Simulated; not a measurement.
Level of theory: DFT PBE, scalar-relativistic, plane waves, PAW. Settings: cutoff 420 eV, Γ-centred meshes spaced at most about 0.3 Å⁻¹, and about 0.25 Å⁻¹ or finer for metals (2π included), Gaussian smearing. No spin polarisation.

Each guess is relaxed in cell and atoms at zero pressure, on a coarse mesh first where it starts far from rest and then on a converged one. The steps can't lower the symmetry of the start, but it can rise. Energies are static (0 K, no zero-point motion).

Two unrelaxed guesses for ScSn3Se:

A.

```cif
data_structure
_symmetry_space_group_name_H-M 'P-6m2'
_symmetry_Int_Tables_number 187
_cell_length_a 5.9583
_cell_length_b 5.9583
_cell_length_c 4.6431
_cell_angle_alpha 90.000
_cell_angle_beta 90.000
_cell_angle_gamma 120.000
_cell_volume 142.75
loop_
_atom_site_label
_atom_site_type_symbol
_atom_site_symmetry_multiplicity
_atom_site_Wyckoff_symbol
_atom_site_fract_x
_atom_site_fract_y
_atom_site_fract_z
_atom_site_occupancy
Sc1 Sc 1 e 0.66667 0.33333 0.00000 1
Sn1 Sn 2 h 0.33333 0.66667 0.26086 1
Sn2 Sn 1 f 0.66667 0.33333 0.50000 1
Se1 Se 1 a 0.00000 0.00000 0.00000 1
```

B.

```cif
data_structure
_symmetry_space_group_name_H-M 'Pm-3m'
_symmetry_Int_Tables_number 221
_cell_length_a 5.1006
_cell_length_b 5.1006
_cell_length_c 5.1006
_cell_angle_alpha 90.000
_cell_angle_beta 90.000
_cell_angle_gamma 90.000
_cell_volume 132.70
loop_
_atom_site_label
_atom_site_type_symbol
_atom_site_symmetry_multiplicity
_atom_site_Wyckoff_symbol
_atom_site_fract_x
_atom_site_fract_y
_atom_site_fract_z
_atom_site_occupancy
Sc1 Sc 1 a 0.00000 0.00000 0.00000 1
Sn1 Sn 3 c 0.00000 0.50000 0.50000 1
Se1 Se 1 b 0.50000 0.50000 0.50000 1
```

Question: Which guess leads to the lower structure, and by how much?

Answer: A ends lower, by 0.79 eV/atom. A: P-6m2 at 28.6 Å³/atom → P-6m2 at 26.6 Å³/atom; B: Pm-3m at 26.5 Å³/atom → Pm-3m (antiperovskite type) at 32.0 Å³/atom. Counting Sc or Sn atoms around Se (for each partner element, those within 1.25 times its shortest distance or 1.15 times the sum of covalent radii, where it is the nearest in units of that sum or under 1.3; a plus sign parts groups by distance over the sum of covalent radii), the end of A has Se 3+6 and the end of B has Se 6. End of A. Conventional cell: a = 4.767 Å, c = 6.754 Å. Sc is surrounded by 3 Se at 2.75 Å and 8 Sn at 3.31–3.38 Å; around Sn on a site of symmetry 3m lie 4 Sn at 3.08–3.15 Å, 3 Se at 3.31 Å, 3 Sc at 3.31 Å and 1 Sn at 3.67 Å; Se is surrounded by 3 Sc at 2.75 Å and 6 Sn at 3.31 Å; 1 more site not described. End of B. Conventional cell: a = 5.427 Å. Around Sc lie 12 Sn at 3.84 Å; Sn has 2 Se at 2.71 Å, 4 Sc at 3.84 Å and 8 Sn at 3.84 Å; around Se lie 6 Sn at 2.71 Å.

Ends held by symmetry can be saddle points. A magnetic state wasn't ruled out in cells without spin, among them P-6m2, Pm-3m.
